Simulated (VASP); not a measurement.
Set up this calculation in VASP 6.6.1, as the native input.

| Property | Result |
| --- | --- |
| Task | single point |
| Functional | PBE |
| Potentials or basis | VASP PAW PBE potentials, release 64 (Cu, O) |
| Cutoff | 520 eV |
| k mesh | 6 × 6 × 4 |
| Occupations | gaussian, width 0.1 eV |
| Spin | no spin polarisation |
| Dipole correction | no |
| Further INCAR settings | ALGO = Normal; EDIFF = 1e-06; NBANDS = 37 |

The structure of Cu2O lies in POSCAR:

```
Cu2O
1.0
    4.3041887752      0.0000000000      0.0000000000
    0.0000000000      4.3041887752      0.0000000000
    0.0000000000      0.0000000000      3.7944931049
Cu O
4 2
Direct
    0.0000000000      0.0000000000      0.0000000000
    0.5000000000      0.5000000000      0.0000000000
    0.0000000000      0.5000000000      0.4989713809
    0.5000000000      0.0000000000      0.5010286191
    0.0000000000      0.5000000000      0.9988223484
    0.5000000000      0.0000000000      0.0011776516
```

The cell was built by a generator and needn't be a form met in nature.

These files were run (other wordings do the same):

INCAR

```
SYSTEM = Cu2O
  ALGO = Normal
  EDIFF = 1E-6
  ENCUT = 520
  GGA = PE
  ISIF = 2
  ISMEAR = 0
  LASPH = .True.
  LCHARG = .False.
  LREAL = .False.
  LWAVE = .False.
  NBANDS = 37
  NELM = 100
  PREC = Accurate
  SIGMA = 0.1
```

KPOINTS

```
k-points
0
Gamma
  6 6 4
  0 0 0
```

Potentials or basis: VASP PAW PBE potentials, release 64 (Cu, O).

Command:

```bash
$ cat potpaw_PBE.64/Cu/POTCAR potpaw_PBE.64/O/POTCAR > POTCAR
$ mpirun -np 1 vasp_std > vasp.out
```

It gave:

```yaml
Pressure: 0.6 GPa
Largest_force: 0.003 eV/Å
Band_gap_on_the_k_mesh: none (metal or under the smearing width)
```

Caveat: the k mesh is coarse (spacing up to 0.41 Å⁻¹), so the values aren't converged; the run has no spin polarisation; semilocal functionals often make such compounds metallic where correlation or magnetic order opens a gap, which also shifts bond lengths.

It took 65 s on 1 thread of Intel(R) Xeon(R) Platinum 8559C (Emerald Rapids), on a shared host, peak memory 0.2 GiB.
